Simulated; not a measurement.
Crystal: MnCl2.

```
CELL_PARAMETERS angstrom
6.32745 3.16372 3.16372
3.16372 6.32745 3.16372
3.16372 3.16372 6.32745
ATOMIC_POSITIONS crystal
Mn 0.00000 0.00000 0.00000
Mn 0.50000 0.50000 0.50000
Cl 0.12500 0.12500 0.12500
Cl 0.62500 0.62500 0.62500
Cl 0.37500 0.37500 0.37500
Cl 0.87500 0.87500 0.87500
```

The cell comes from a database or a generator and needn't be the stable form of this composition.

The cell isn't the ideal one: another cell of the same crystal, with 6 atoms.

Base run:

| Item | Value |
| --- | --- |
| Program | unnamed code |
| Functional | r2SCAN |
| Potentials or basis | built-in PAW |
| Cutoff | 500 eV (not typed: the program's choice for these potentials) |
| k mesh | 5 × 5 × 5 |
| Occupations | gaussian, width 0.05 eV |
| Spin | collinear spin, antiferromagnetic start |
| Starting moments | [4.0, -4.0, 0.0, 0.0, 0.0, 0.0] μB |
| Hubbard terms | Mn d U = 6 eV |

Its results: band gap on the k mesh 4.01 eV; pressure 2.8 GPa; net moment 0.00 μB per cell; site moments Mn +4.71, -4.71; Cl -0.01, +0.01 μB.

Question: The run is repeated on the same cell with these changes: functional from r2SCAN to PBEsol; cutoff from 500 eV (not typed: the program's choice for these potentials) to 420 eV (not typed: the program's choice for these potentials); hubbard terms from Mn d U = 6 eV to Mn d U = 5 eV. What comes out?

Answer: Band gap on the k mesh 3.20 eV; pressure 0.2 GPa; net moment 0.00 μB per cell; site moments Mn +4.64, -4.64; Cl -0.01, +0.01 μB.

Several settings changed at once, so the effect can't be laid on one alone.

Caveats: the magnetic or orbital state may not be the lowest; odd divisions of the mesh miss points on the zone boundary, where band edges often lie, so the gap on the mesh can be too wide; the PAW data sets come from PBE, with cores solved anew for the run's functional, which leaves a small shift of forces and pressure.

A k mesh can miss the band edges.

Wall time of the runs with 6 atoms in the input: PBEsol+U single point, 9.6 s; r2SCAN+U single point, 17 s. They ran on 2 threads of Arm Neoverse V1. Launch command: `dft run input.yaml --threads 2 --pin off --max-ram 5632MiB --backend cpu --events-out ev --progress --plain --runs-dir out`. Each time covers all that its run computed. The hosts were shared, so the times are rough. The program was a development build.
